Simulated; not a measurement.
**LiNbO3: Field gradients at the nuclei**

The cell is a structure deposited in the COD whose atoms were relaxed with PBE, the cell held.

```
Li Nb O
1.0
     2.57510    1.48673    4.62177
    -2.57510    1.48673    4.62177
     0.00000   -2.97347    4.62177
Li Nb O
2 2 6
Direct
  0.27766 0.27766 0.27766
  0.77766 0.77766 0.77766
  0.99563 0.99563 0.99563
  0.49563 0.49563 0.49563
  0.10257 0.35854 0.71489
  0.71489 0.10257 0.35854
  0.35854 0.71489 0.10257
  0.21489 0.85854 0.60257
  0.85854 0.60257 0.21489
  0.60257 0.21489 0.85854
```

Atoms are numbered from 1 in the order listed; like atoms form one site, named after its first atom.

Computed with an electronic-structure code: DFT, PBEsol, plane waves and PAW, scalar-relativistic, 420 eV cutoff, Γ-centred 7×7×7 k-points, Fermi–Dirac smearing 0.02 eV.

C_Q = eQV_zz/h, which is 24.18 MHz for Q = 1 b and V_zz = 10²¹ V/m²; η = (V_xx − V_yy)/V_zz. Directions are in the Cartesian axes of the cell vectors above, for the atom listed; none is given where the gradient is under 0.02 or η is above 0.95.

**Question.** What field gradients does the calculation give at each kind of site?

**Answer.** 

```csv
site,first atom,first shell,V_zz (10²¹ V/m²),η,"direction of V_zz (x, y, z)"
Li,1,6 O at 2.05–2.24 Å,0.057,0.00,0.00 0.00 1.00
Nb,3,6 O at 1.88–2.14 Å,3.53,0.00,0.00 0.00 1.00
O,5,"2 Nb at 1.88–2.14 Å, 2 Li at 2.05–2.24 Å; also 1 Li at 3.31 Å",-1.96,0.93,0.70 -0.63 0.34
```

An axis of threefold or higher order runs through Li and Nb, so V_zz lies along it and η is zero.

Without spin–orbit coupling (the program notes it for Nb) the gradients can shift by some per cent, and by up to a factor of two, as the program warns.

Hardware: 4 threads of Intel Xeon Platinum 8259CL CPU @ 2.50GHz (Skylake/Cascade Lake) (x86_64; 16 cores open to the job, memory cap 8.0 GiB, no GPU), a shared host with a load of 0.6 a core. Wall time 9.1 s, CPU time 31 s, peak memory 0.59 GiB.
